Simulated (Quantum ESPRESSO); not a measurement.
CuTe, 4 atoms in the cell. The structure is cubic, space group Pm-3m (No. 221). Conventional cell: a = 3.475 Å, b = 3.475 Å, c = 3.475 Å, α = 90.00°, β = 90.00°, γ = 90.00°. Around Cu (site symmetry m-3m) lie 8 Te at 3.01 Å. Te (site symmetry m-3m) has 8 Cu at 3.01 Å as nearest neighbours. The cell comes from a database or a generator and needn't be the stable form of this composition.

```yaml
Program: Quantum ESPRESSO 7.5
Task: single point
Functional: PBE
Potentials_or_basis: JTH 2.0 PBE
Cutoff: 490 eV
Density_cutoff: 2939 eV
k_mesh: 2 × 3 × 3
Occupations: gaussian, width 0.05 eV
Spin: collinear spin, antiferromagnetic start
Starting_moments: "[1.0, 0.0, -1.0, -0.0] μB"
Fixed_moment: 0 μB
Hubbard_terms: Cu d U = 4 eV, J = 0.5 eV
Hubbard_projectors: ortho-atomic
Double: 0
Magnetic_state_asked_for: afm_doubled
Moments_locked: total
Start_of_the_occupations: low_spin
Formal_shell_electrons: 1 d9, 3 d9
Mixing_beta: 0.3
Iterations_with_occupations_held: 12
Nosym: yes
SCF_threshold: 1.6e-07 Ry
Most_SCF_iterations: 120
Mixing_ndim: 12
```

Potentials or basis: JTH 2.0 PBE.

Launch:

```sh
$ OMP_NUM_THREADS=1 pw.x -in start.in > start.out
$ cp occup.txt tmp/pwscf.save/occup.txt
$ OMP_NUM_THREADS=1 pw.x -in pw.in > pw.out
```

Hardware: 1 thread of Arm Neoverse V1 (shared host).

Task: How long does it take, and how much memory?

Result: Wall time 4.2 min on 1 thread of Arm Neoverse V1, on a shared host, peak memory 0.2 GiB. Counts: scf iterations 47, k pools 1, bands 37, k points 10, g dense 30393.
